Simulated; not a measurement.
# Ge₃N₄ under strain — ⁷³Ge NMR of the central transition

Cell: an entry of the Crystallography Open Database (COD), relaxed with PBE at fixed cell and then changed (z stretched by 2 %, ions relaxed).

```
CELL_PARAMETERS angstrom
0.00000 4.15455 4.23764
4.15455 0.00000 4.23764
4.15455 4.15455 0.00000
ATOMIC_POSITIONS crystal
Ge 0.12500 0.12500 0.12500
Ge 0.62500 0.12500 0.12500
Ge 0.12500 0.12500 0.62500
Ge 0.12500 0.62500 0.12500
Ge 0.50000 0.50000 0.50000
Ge 0.75000 0.75000 0.75000
N 0.88425 0.88425 0.88164
N 0.90014 0.36836 0.36575
N 0.88425 0.88425 0.34986
N 0.36836 0.90014 0.36575
N 0.34986 0.88164 0.88425
N 0.36575 0.36575 0.36836
N 0.88164 0.34986 0.88425
N 0.36575 0.36575 0.90014
```

Atom numbers follow the list; atoms alike are taken as one site, whose name carries the number of the first.

All values are calculated (DFT, PBE, plane waves and PAW, scalar-relativistic, 420 eV cutoff, Γ-centred 6×6×6 k-points, Fermi–Dirac smearing 0.02 eV), not measured.

⁷³Ge has I = 9/2 and Q = -196.0 mb (Pyykkö 2018); at 9.4 T its Larmor frequency is ν₀ = 14.0 MHz. Only the quadrupole interaction is simulated: positions count from each site's isotropic chemical shift, and J coupling is left out, as are shift anisotropy and dipolar coupling, which fast spinning averages.

Question: What does the ⁷³Ge spectrum (fast magic-angle spinning) show for each site?

Answer: 

| site | first shell | C_Q (MHz) | η | P_Q (MHz) | δ_QIS (ppm) | breadth (kHz) |
| --- | --- | --- | --- | --- | --- | --- |
| Ge1 | 6 N at 2.01–2.04 Å | -9.23 | 0.15 | 9.26 | -607 | 19.0 |
| Ge5 | 4 N at 1.93 Å | 2.95 | 0.00 | 2.95 | -61.7 | 1.85 |

δ_QIS = −(ν_Q²/30ν₀²)[I(I+1) − 3/4](1 + η²/3) × 10⁶ ppm with ν_Q = 3|C_Q|/[2I(2I−1)]; it falls as 1/B₀² in ppm, and the breadth as 1/B₀ in kHz.

The broadest static pattern spans 50 kHz. The table holds for spinning faster than that; slower spinning leaves sidebands.

An axis of threefold or higher order runs through Ge5, so V_zz lies along it and η is zero.

Cost: the run behind this (14 atoms in its input) took 5.4 s of wall time on 4 threads of AMD EPYC 9R45 (Zen 5), with a peak memory of 0.79 GiB. Launch command: `dft run input.yaml --threads 4 --pin off --max-ram 8192MiB --backend cpu --events-out ev --progress --plain --runs-dir out`. The host was shared, so the time is rough. The program was a development build.
